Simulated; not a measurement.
# CaSnO3: single point, PBE0-type hybrid with an exact-exchange fraction taken as 1/ε∞ (computed with an electronic-structure code, plane waves, PAW)

```
Ca Sn O
1.0
     3.94500    0.00000    0.00000
     0.00000    3.94500    0.00000
     0.00000    0.00000    3.94500
Ca Sn O
1 1 3
Direct
  0.00000 0.00000 0.00000
  0.50000 0.50000 0.50000
  0.00000 0.50000 0.50000
  0.50000 0.50000 0.00000
  0.50000 0.00000 0.50000
```

Command:

```bash
dft run input.yaml --threads 4 --pin off --max-ram 8192MiB --backend cpu --events-out ev --progress --plain --runs-dir out
```

Input file:

```yaml
crystal:
  lattice:
    - [3.944997138, 0.0, 0.0]
    - [0.0, 3.944997138, 0.0]
    - [0.0, 0.0, 3.944997138]
  atoms:
    - { symbol: Ca, position: [0.0, 0.0, 0.0] }
    - { symbol: Sn, position: [0.5, 0.5, 0.5] }
    - { symbol: O, position: [0.0, 0.5, 0.5] }
    - { symbol: O, position: [0.5, 0.5, 0.0] }
    - { symbol: O, position: [0.5, 0.0, 0.5] }
  host: atoms
basis:
  ecutwfc: 420
  ecutrho_ratio: 4
kpoints:
  mp_grid: { grid: [4, 4, 4] }
hamiltonian:
  xc:
    exchange: pbe
    correlation: pbe
    exx: { coeff: inverse_dielectric }
scf:
  occupations: { method: gaussian, width: 0.05 }
  n_extra_bands: 13
output:
  forces: true
  stress: true
  eigenvalues: true
  populations: true
  dos: { projected: true, de: 0.02 }
  write_density: true
  write_potential: true
  elf: true
  volumetric_format: npy
```

Output (shortened):

```
scf.n_extra_bands = 13 over 21 filled bands (N_el = 42.0): the run solves 34 bands
the fraction of exact exchange is that of a crystal of Ca1Sn1O3
Engine: dft, aarch64-unknown-linux-gnu
  a weight of exact exchange comes from the crystal, and the text's number only plans the run
Solving k-mesh 4×4×4 for the fraction of exact exchange
Crystal: 5 atoms, lattice volume = 61.396 Å³
Basis set: ecut = 420 eV, 1213 PW (Γ), exchange–correlation on 54×54×54 points (8 copies of the dense FFT grid, shifted against one another)
Bands: 34, of which v1, the nominal top of the filled ones, is band 21 counted from 1 (20 counted from 0)
Symmetry: 48 space group operations
Space group: Pm-3m (ITA 221), of the structure as read, at distance tolerance 3.9e-5 Å
k-points: 10 of 64
Initial wavefunctions: pseudopotential atomic-orbital guess
[…]
SCF 3 converged in 4 iterations: F = -9550.328219 eV  dr2 = 3.33e-9
  Residual-converged pass: ⟨swp⟩=3.0  Hψ=603  notcnv=0  max |occ|·‖R‖ = 2.4e-6 eV (tolerance 2.4e-6 eV)  dr2=3.34e-9  dr2_onsite=7.88e-11  max |Δocc| = 0.0e0
hybrid outer 2: dexx = +9.018e-7 eV, tail = 2.25e-8 eV, Δε = 3.21e-3 eV (about 8.66e-5 eV left of the loop's levels)
hybrid SCF converged: 2 outer / 10 inner (+2 warm-up), last move |dexx| = 9.02e-7 eV, tail = 2.25e-8 eV
Stability not checked: this state was not tested for a lower state beside it, because the functional holds exact exchange (a hybrid, or Hartree-Fock), whose exchange loop this test does not read (fock_operator; see scf.lower_state_search)
Free energy (F): -9550.328219 eV
Frozen-core exchange: fock
Harris-Foulkes:  -9550.328219 eV  (|F-HF|=2.18e-11)
Internal energy: -9550.328219 eV  (E = F + TS)
E sigma→0 (E₀):  -9550.328219 eV
Fermi energy:    10.711805 eV
--- Forces (eV/Å), atoms counted from 1 ---
  atom   1  Ca    -0.00000000     0.00000000    -0.00000000
  atom   2  Sn     0.00000000    -0.00000000     0.00000000
  atom   3  O      0.00000000     0.00000000    -0.00000000
  atom   4  O      0.00000000    -0.00000000     0.00000000
  atom   5  O      0.00000000    -0.00000000    -0.00000000
--- Stress (GPa, compression-positive) ---
        9.952465       0.000000       0.000000
        0.000000       9.952465       0.000000
        0.000000       0.000000       9.952465
  P = ⅓ Tr σ = 9.9525 GPa (99.525 kbar)
--- Löwdin populations: 5 sites ---
  site symbol       q [e]
     0     Ca      8.2147
     1     Sn     12.2789
     2      O      7.0361
     3      O      7.0361
     4      O      7.0361
  spilling = 0.009481 (of n_electrons = 42.000000)
```

In short: gap on the mesh 5.07 eV; pressure 10.0 GPa; exact-exchange fraction 0.249.

Time: 17 s on 4 threads of Arm Neoverse V1, with other jobs on the host, peak memory 1.1 GiB.

Caveats: stress loosely converged; the cell was built on a prototype listed for this compound, which may not be its ambient form; the run has a pressure over 8 GPa or diagonal stresses over 5 GPa apart.
